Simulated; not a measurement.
TiSe:

```
Ti Se
1.0
     0.00000    3.10300    3.10300
     3.10300    0.00000    3.10300
     3.10300    3.10300    0.00000
Ti Se
1 1
Direct
  0.00000 0.00000 0.00000
  0.25000 0.25000 0.25000
```

The cell comes from a database or a generator and needn't be the stable form of this composition.

Program: an electronic-structure code. Alike in all runs: potentials or basis built-in PAW; cell as given.

Q: Order these runs on this cell by their band gap on the k mesh, lowest first.
A. level PBEsol+U; spin collinear, random start; U Ti d U = 2 eV; k mesh 5 × 5 × 5; cutoff (eV) 420; smearing gaussian 0.05 eV
B. level r2SCAN+U; spin off; U Ti d U = 4 eV; k mesh 8 × 8 × 8; cutoff (eV) 500; smearing fermi-dirac 0.05 eV
C. level PBE+U; spin collinear, random start; U Ti d U = 3 eV; k mesh 5 × 5 × 5; cutoff (eV) 420; smearing gaussian 0.05 eV

A: B (metal), A (0.80 eV), C (1.50 eV).

Caveats: the magnetic or orbital state may not be the lowest (some runs); odd divisions of the mesh miss points on the zone boundary, where band edges often lie, so the gap on the mesh can be too wide (some runs); U without spin polarisation on a metal has little footing (some runs); the density of states is complete only up to the lowest level of the last band computed (some runs).

A k mesh can miss the band edges.

Not every run made on this cell is shown here.

Time and hardware: 3 timed runs behind this (inputs of 2 atoms) took 9.7 to 17 s of wall time each, on 2 threads of Arm Neoverse V1. Of these: PBEsol+U single point, 9.7 s; PBE+U single point, 11 s. Launch command: `dft run input.yaml --threads 2 --pin off --max-ram 5632MiB --backend cpu --events-out ev --progress --plain --runs-dir out`. Each time covers all that its run computed. The hosts were shared, and the program was a development build.
